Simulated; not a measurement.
## Relaxing Sr₂Nb

The calculation used an electronic-structure code, DFT PBE, scalar-relativistic, plane waves, PAW. Cutoff 420 eV, Γ-centred k mesh, Gaussian smearing, no spin polarisation in the final step.

The start puts Sr₂Nb on the marcasite structure type (Pnnm, No. 58), with Nb in place of Fe, Sr in place of S, at a guessed volume.

```xyz
6
Lattice="5.4188 0.0000 0.0000 0.0000 6.6136 0.0000 0.0000 0.0000 4.1286" Properties=species:S:1:pos:R:3 pbc="T T T"
Sr    1.0859    2.5046    0.0000
Sr    4.3328    4.1090    0.0000
Sr    3.7953    0.8022    2.0643
Sr    1.6235    5.8113    2.0643
Nb    0.0000    0.0000    0.0000
Nb    2.7094    3.3068    2.0643
```

Steps on the 4×4×4 mesh (6 atoms). 12 of 49 steps are shown, and the free energy counts from the last. Trial steps that were taken back and renewals of the plane-wave basis can be among the rows.

| step | ΔF (meV/atom) | V (Å³/atom) | P (GPa) | largest force component (eV/Å) |
| --- | --- | --- | --- | --- |
| 1 | 1427.6 | 24.66 | 17.91 | 1.342 |
| 5 | 614.0 | 34.57 | 2.20 | 0.193 |
| 10 | 364.2 | 33.77 | 0.11 | 0.159 |
| 14 | 346.7 | 31.10 | 0.09 | 0.058 |
| 18 | 332.8 | 30.20 | -0.32 | 0.235 |
| 23 | 226.2 | 30.27 | 2.48 | 0.011 |
| 27 | 162.8 | 32.58 | 0.27 | 0.084 |
| 32 | 152.9 | 33.74 | -0.52 | 0.362 |
| 36 | 125.0 | 33.88 | 0.47 | 0.030 |
| 40 | 62.6 | 33.65 | 0.87 | 0.083 |
| 45 | 7.6 | 33.69 | 0.08 | 0.005 |
| 49 | 0.0 | 33.98 | 0.05 | 0.002 |

Steps on the 6×6×6 mesh (3 atoms). 7 of 7 steps are shown, and the free energy counts from the last.

| step | ΔF (meV/atom) | V (Å³/atom) | P (GPa) | largest force component (eV/Å) |
| --- | --- | --- | --- | --- |
| 1 | 21.7 | 33.98 | 0.59 | 0.146 |
| 2 | 13.0 | 34.33 | -0.15 | 0.031 |
| 3 | 3.2 | 34.72 | -0.61 | 0.050 |
| 4 | 1.4 | 33.92 | -0.35 | 0.078 |
| 5 | 0.5 | 33.42 | 0.36 | 0.049 |
| 6 | 0.0 | 33.79 | -0.02 | 0.001 |
| 7 | 0.0 | 33.79 | -0.02 | 0.001 |

Steps on the 18×18×18 mesh (3 atoms). 4 of 6 steps are shown, and the free energy counts from the last.

```
step  ΔF (meV/atom) V (Å³/atom) P (GPa) largest force component (eV/Å)
   1            2.3        33.79    -0.15                           0.075
   2            0.8        33.88     0.07                           0.020
   3            0.1        33.71     0.17                           0.009
   6            0.0        33.94     0.00                           0.000
```

A final relaxation ran on a 18×18×18 mesh. The relaxed crystal, I4/mmm (No. 139):

Space group I4/mmm (No. 139). a = 3.468 Å, b = 3.468 Å, c = 16.930 Å, α = 90.00°, β = 90.00°, γ = 90.00°
```tsv
atom	site	symmetry	x	y	z
Sr	4e	4mm	0.0000	0.0000	0.3592
Nb	2a	4/mmm	0.0000	0.0000	0.0000
```

```json
{
  "Volume per atom": "33.94 Å³",
  "Density": "4.37 g/cm³",
  "Energy over the elements": "0.84 eV/atom",
  "Gap on the 18×18×18 mesh": "0 eV (a metal)"
}
```

Energies over the elements count from the elements' standard structures at the same level, with no empirical corrections.

The final run used a 18×18×18 mesh on its 3-atom cell and 0.10 eV smearing. For metals, differences of a few meV/atom aren't resolved.

A structure relaxed within its symmetry needn't be a true minimum.

Cost: 4 runs of about 15 core-minutes in all, on Arm Neoverse V2 (shared hosts).